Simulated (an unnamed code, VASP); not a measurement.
# In2Se in VASP and in the unnamed code

```
Se In
1.0
     0.00000    3.72348    3.72348
     3.72348    0.00000    3.72348
     3.72348    3.72348    0.00000
Se In
1 2
Direct
  0.00000 0.00000 0.00000
  0.25000 0.25000 0.25000
  0.75000 0.75000 0.75000
```

The cell comes from a database or a generator and needn't be the stable form of this composition.

Alike in both runs: task single point; functional PBE; k mesh 4 × 4 × 4; occupations gaussian, width 0.05 eV; no spin polarisation.

```csv
,VASP,unnamed code
version,VASP 6.6.1,unnamed code
potentials or method,"VASP PAW PBE potentials, release 64 (Se, In_d)","scalar-relativistic, plane waves, PAW"
plane-wave cutoff (eV),520,420
valence electrons in the cell,32,42
```

```csv
,VASP,unnamed code,unnamed code less VASP
gap on the k mesh at the Fermi level (eV),0.19,0.19,0.000
least direct gap on the mesh (eV),1.10,1.10,+0.001
pressure (GPa),0.0,0.1,+0.01
```

With one functional, cell and mesh, what is left measures potentials, basis and numerics. The two sets of potentials don't hold the same shells in valence.

Caveats: spin-orbit coupling is left out, which moves the levels of the heavy elements. PBE gaps usually lie below the measured ones, often by a third to a half. A k mesh can miss the band edges.
